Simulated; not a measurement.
The calculation used DFT PBE, scalar-relativistic, plane waves, PAW. All cells share a 420 eV cutoff and Γ-centred k meshes spaced at most about 0.3 Å⁻¹ (about 0.25 or finer for metals, 2π included). No spin polarisation.

All energies are static (0 K, no zero-point motion).

Compare these two cells of GaSb3, each relaxed at this level.

A.

```
CELL_PARAMETERS angstrom
-3.02169 3.02169 3.02169
3.02169 -3.02169 3.02169
3.02169 3.02169 -3.02169
ATOMIC_POSITIONS crystal
Ga 0.00000 0.00000 0.00000
Sb 0.00000 0.50000 0.50000
Sb 0.50000 0.00000 0.50000
Sb 0.50000 0.50000 0.00000
```

B.

```
CELL_PARAMETERS angstrom
4.84250 0.00000 0.00000
0.00000 4.84250 0.00000
0.00000 0.00000 4.48402
ATOMIC_POSITIONS crystal
Ga 0.00000 0.00000 0.00000
Sb 0.00000 0.50000 0.50000
Sb 0.50000 0.00000 0.50000
Sb 0.50000 0.50000 0.00000
```

Question: Which is lower in energy, and by how much?

Answer: A is lower, by 125 meV/atom. A has space group Im-3m (No. 229), 27.6 Å³/atom and no gap on its mesh; B has Ga and Sb ordered on fcc sites, space group P4/mmm (No. 123), 26.3 Å³/atom and no gap. Counting Sb atoms around Ga (those within 1.25 times the shortest such distance or 1.15 times the sum of covalent radii; the shortest distance is added where it is long for a bond), A has Ga 6 and B has Ga 12 from 3.3 Å. A holds Sb–Sb bonds in all directions (shortest 3.02 Å); in B the shortest Sb–Sb distance is 3.30 Å, near bonding range too. The lower one is the more open, so pressure narrows the difference. Even the lower one lies +0.07 eV/atom against the reference forms of the elements (uncorrected), so neither is stable at this level. In A, around Ga lie 6 Sb at 3.02 Å; Sb is surrounded by 2 Ga at 3.02 Å and 4 Sb at 3.02 Å. In B, Ga has 12 Sb at 3.30–3.42 Å; Sb on a site of symmetry mmm is surrounded by 4 Ga at 3.30 Å and 8 Sb at 3.30–3.42 Å; Sb on a site of symmetry 4/mmm has 8 Sb at 3.30 Å and 4 Ga at 3.42 Å. Both come from invented guesses.

Spin–orbit coupling, which can matter for Sb, is left out. Cells relaxed within their symmetry can be saddle points.
